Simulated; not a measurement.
As₂Ru: reading a single point

```yaml
crystal:
  lattice:
    - [5.36340, 0.00000, 0.00000]
    - [0.00000, 6.12606, 0.00000]
    - [0.00000, 0.00000, 2.97056]
  atoms:
    - { symbol: Ru, position: [0.00000, 0.00000, 0.00000] }
    - { symbol: Ru, position: [0.50000, 0.50000, 0.50000] }
    - { symbol: As, position: [0.17067, 0.36607, 0.00000] }
    - { symbol: As, position: [0.82933, 0.63393, 0.00000] }
    - { symbol: As, position: [0.67067, 0.13393, 0.50000] }
    - { symbol: As, position: [0.32933, 0.86607, 0.50000] }
```

Single point with PBEsol, spin-orbit coupling. Cutoff 420 eV, PAW datasets, 4×4×8 Γ-centred k mesh, fermi-dirac filling (width 0.1 eV).

The state carries no moments; the state need not be the lowest.

**Electronic structure.** The gap is 0.47 eV, indirect (the least direct gap found is 0.81 eV). A semilocal functional usually gives too small a gap.
**Forces.** The largest is on As3 (and as large on other atoms): 0.13 eV/Å, components (-0.04, -0.13, 0.00). It makes 5° with the line to a nearest neighbour, Ru1 at 2.42 Å, pointing towards it.
**Formation energy.** -0.42 eV an atom against the elements' usual phases (free molecules for gases, crystals otherwise, with no correction for O₂ or N₂), so it is bound against them; other compounds may still compete. Relaxing would lower it.
**Stress.** The pressure is 3.4 GPa (compression positive), so with the atoms held at these fractions the cell would first expand. The principal stresses 1.5, 3.8, 4.9 GPa differ, so its shape would change too.
**Band edges.** Within 0.7 eV of the edges, the states project mainly on Ru d (59 %) and As p (37 %) below the gap and on Ru d (60 %) and As p (34 %) above it.
**Charges.** Bader charges in e: As +0.04, Ru -0.07. In the mean As gives up most and Ru takes most.

Origin: a known structure type with other elements, at an estimated volume, so it need not be a known compound. Caveats: the SCF threshold is loose for a stress.

The run behind this (6 atoms in its input) took 7.3 min of wall time on 2 threads (processor not recorded). The command was `dft run input.yaml --threads 2 --pin off --max-ram 5120MiB --backend cpu --events-out ev --progress --plain --runs-dir out`. The program was a development build.
